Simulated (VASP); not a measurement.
# TaAlO4 (C2/m) in VASP: notebook, part 2 of 2

VASP 6.6.1.

## (3) Relaxation of cell and atoms, PBE

File INCAR:

```
SYSTEM = TaAlO4
ALGO = Normal
EDIFF = 1E-7
EDIFFG = -0.005
ENCUT = 520
GGA = PE
IBRION = 2
ISIF = 3
ISMEAR = 0
KPAR = 8
LASPH = .TRUE.
LCHARG = .FALSE.
LREAL = .FALSE.
LWAVE = .FALSE.
NELM = 120
NSW = 60
POTIM = 0.3
PREC = Accurate
SIGMA = 0.03
```

File KPOINTS:

```
k-points
0
G
  8 8 4
  0 0 0
```

File POSCAR:

```
TaAlO4                                  
1.0
    6.1333376525     -1.9060527481      0.0108975412
    6.1333376525      1.9060527481      0.0108975412
   -1.9909262585      0.0000000000      6.2014355453
  Ta              Al              O             
     2     2     8
Direct
     0.1055649559324769    0.1055649559324769    0.2329322997159494
     0.8944350440675232    0.8944350440675232    0.7670677002840504
     0.2006021288489798    0.2006021288489798    0.8201233390635819
     0.7993978711510201    0.7993978711510201    0.1798766609364184
     0.1406912103972836    0.1406912103972836    0.5255814895793355
     0.9426367521955124    0.9426367521955124    0.1356918839555030
     0.6418555124852704    0.6418555124852704    0.2039596933759097
     0.8593087896027165    0.8593087896027165    0.4744185104206647
     0.0573632478044877    0.0573632478044877    0.8643081160444972
     0.3581444875147297    0.3581444875147297    0.7960403066240903
     0.2619763102868781    0.2619763102868781    0.1419129852300222
     0.7380236897131217    0.7380236897131217    0.8580870147699778
```

Potentials or basis: VASP PAW PBE potentials, release 64 (Ta_pv, Al, O).

Started as:

```sh
$ cat potpaw_PBE.64/Ta_pv/POTCAR potpaw_PBE.64/Al/POTCAR potpaw_PBE.64/O/POTCAR > POTCAR
$ mpirun -np 8 vasp_std > vasp.out
```

OUTCAR:

```text
SYSTEM = TaAlO4
   EDIFF = 1E-7
   EDIFFG = -0.005
   ENCUT = 520
   GGA = PE
   IBRION = 2
   ISIF = 3
   ISMEAR = 0
   LASPH = .TRUE.
   LREAL = .FALSE.
   NELM = 120
   NSW = 60
   POTIM = 0.3
   PREC = Accurate

 ion  position               nearest neighbor table
   1  0.106  0.106  0.233-   5 1.82   6 1.90   7 1.98   7 1.98  11 2.17   9 2.29   4 3.15   4 3.15
                             3 3.24   2 3.34
   2  0.894  0.894  0.767-   8 1.82   9 1.90  10 1.98  10 1.98  12 2.17   6 2.29   3 3.15   3 3.15
                             4 3.24   1 3.34
   3  0.201  0.201  0.820-   5 1.83   9 1.86  12 1.96  12 1.96  10 1.99  11 2.00   4 2.98   4 2.98
                             2 3.15   2 3.15   1 3.24
   4  0.799  0.799  0.180-   8 1.83   6 1.86  11 1.96  11 1.96   7 1.99  12 2.00   3 2.98   3 2.98
                             1 3.15   1 3.15   2 3.24
   5  0.141  0.141  0.526-   1 1.82   3 1.83
   6  0.943  0.943  0.136-   4 1.86   1 1.90   2 2.29
   7  0.642  0.642  0.204-   1 1.98   1 1.98   4 1.99
   8  0.859  0.859  0.474-   2 1.82   4 1.83
[... 454 lines left out ...]
 E-fermi :   2.0824     XC(G=0): -10.2565

 val. band max:        1.8562600680   @ k =  -0.3750   0.2500   0.5000
 cond. band min:       5.9477232082   @ k =   0.0000   0.0000   0.5000
 fundamental gap:      4.0914631402
 Fermi energy:         2.0824098707

 k-point     1 :       0.0000    0.0000    0.0000
  band No.  band energies     occupation
      1     -32.0015      2.00000
      2     -31.8931      2.00000
      3     -31.8657      2.00000
      4     -31.8608      2.00000
      5     -31.8536      2.00000
      6     -31.8459      2.00000
[... 1141 lines left out ...]
     44       7.6586      0.00000
     45       9.3045      0.00000

 [... further k-points ...]

------------------------ aborting loop because EDIFF is reached ----------------------------------------

  FORCE on cell =-STRESS in cart. coord.  units (eV):
  Direction    XX          YY          ZZ          XY          YZ          ZX
  --------------------------------------------------------------------------------------
  -------------------------------------------------------------------------------------
  Total        0.0028230      0.0076682     -0.0092306      0.0000000      0.0000000     -0.0081297
  in kB        0.0311771      0.0846856     -0.1019405      0.0000000      0.0000000     -0.0897824
  external PRESSURE =       0.0046407 kB  Pullay stress =       0.0000000 kB
[... 27 lines left out ...]
  FREE ENERGIE OF THE ION-ELECTRON SYSTEM (eV)
  ---------------------------------------------------
  free  energy   TOTEN  =      -106.0788127231 eV

  energy  without entropy=     -106.0788127231  energy(sigma->0) =     -106.07881272

 reached required accuracy - stopping structural energy minimisation
```

Wall time 3 min (8 MPI ranks of AMD EPYC 9R45 (Zen 5), shared host); peak memory 0.63 GiB.

What came out:

- Free energy: -106.0788 eV
- Energy gained by relaxing: 0.0 meV/atom
- Ionic steps: 6
- Pressure after relaxing: 0.0 GPa
- Largest force after relaxing: 0.005 eV/Å
- Band gap on the k mesh: 4.09 eV, indirect (least direct gap 4.41 eV)

Forces on the atoms (eV/Å):
```
Ta  -0.001  0.000 -0.001
Ta   0.001  0.000  0.001
Al   0.000  0.000 -0.001
Al   0.000  0.000  0.001
O    0.004  0.000  0.003
O    0.000  0.000  0.001
O    0.000  0.000 -0.002
O   -0.004  0.000 -0.003
O    0.000  0.000 -0.001
O    0.000  0.000  0.002
O    0.001  0.000 -0.001
O   -0.001  0.000  0.001
```

Final structure:
```
Ta Al O
1.0
     6.13225   -1.90595    0.01113
     6.13225    1.90595    0.01113
    -1.99034    0.00000    6.20268
Ta Al O
2 2 8
Direct
  0.10559 0.10559 0.23300
  0.89441 0.89441 0.76700
  0.20057 0.20057 0.82014
  0.79943 0.79943 0.17986
  0.14074 0.14074 0.52558
  0.94267 0.94267 0.13578
  0.64182 0.64182 0.20392
  0.85926 0.85926 0.47442
  0.05733 0.05733 0.86422
  0.35818 0.35818 0.79608
  0.26198 0.26198 0.14192
  0.73802 0.73802 0.85808
```

Caveat: spin-orbit coupling is left out, which moves the levels of the heavy elements. A k mesh can miss the band edges.
